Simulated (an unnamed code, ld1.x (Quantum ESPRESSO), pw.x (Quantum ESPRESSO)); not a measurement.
## Equation-of-state test of one TM potential (strontium)

```
Element                 : Sr (Z = 38)
Generator               : ld1.x (Quantum ESPRESSO) 7.5
Type                    : norm-conserving Troullier–Martins (Kleinman–Bylander form)
Functional              : PBE
Relativity              : scalar-relativistic
Frozen core             : [Kr]
Valence charge          : 2
Reference configuration : 4d0 5s2 5p0
Partial waves           : 5p (bound, empty): rc 4.15 bohr; 4d (bound, empty): rc 3.30 bohr; 4f channel at 4.83 Ry: rc 3.65 bohr; 5s (bound): rc 3.60 bohr
Local potential         : the s channel
Core correction         : none
```

Crystal test: bcc Sr in pw.x 7.5, no spin, 10³ k-points, Fermi–Dirac smearing 0.01 Ry, cutoffs 35/140 Ry. The reference is all-electron LAPW (unnamed code) with the same functional, mesh and smearing; V0 and B0 come from Birch–Murnaghan fits to the pressures at five volumes. Errors are pseudo minus all-electron; Δ is the rms difference of the E(V) curves that follow from these fits, minima aligned, over ±6 % about the mean V0. Mesh and smearing are coarse, so the numbers serve the comparison and aren't converged zero-temperature values; the lattice is a test structure that the element need not adopt.

All-electron: a0 = 4.780 Å (V0 = 54.61 Å³/atom), B0 = 11.4 GPa.

Task: How far does the potential miss the all-electron equation of state?

Result: mean pressure error (GPa): -0.41; a0 (Å): 4.715; a0 error (%): -1.36; B0 error (%): -10.3; Δ (meV/atom): 5.3. The largest radius (4.15 bohr) exceeds half the bond length (3.91 bohr), so the spheres overlap, which is one possible source of error among others. This is a poor potential for the solid.

| V (Å³/atom) | P all-electron (GPa) | P pseudo (GPa) |
| --- | --- | --- |
| 51.857 | 0.64 | 0.11 |
| 53.221 | 0.31 | -0.15 |
| 54.586 | 0.01 | -0.39 |
| 55.951 | -0.27 | -0.61 |
| 57.315 | -0.51 | -0.80 |

Task: At the middle volume, how do free energy and pressure move when the wave cutoff is lowered (ecutrho kept at four times it)?

Result:

```
cutoff (Ry)  shift of F (meV/atom)  shift of P (GPa)
         16                   +3.3             -0.07
         21                   +0.5             +0.00
         28                   +0.1             -0.00
```

The run at the middle volume (47 k-points, 7 iterations) took about 4.7 s on one core of a shared host (Neoverse-V2, 32 threads, 247 GiB, load 22).
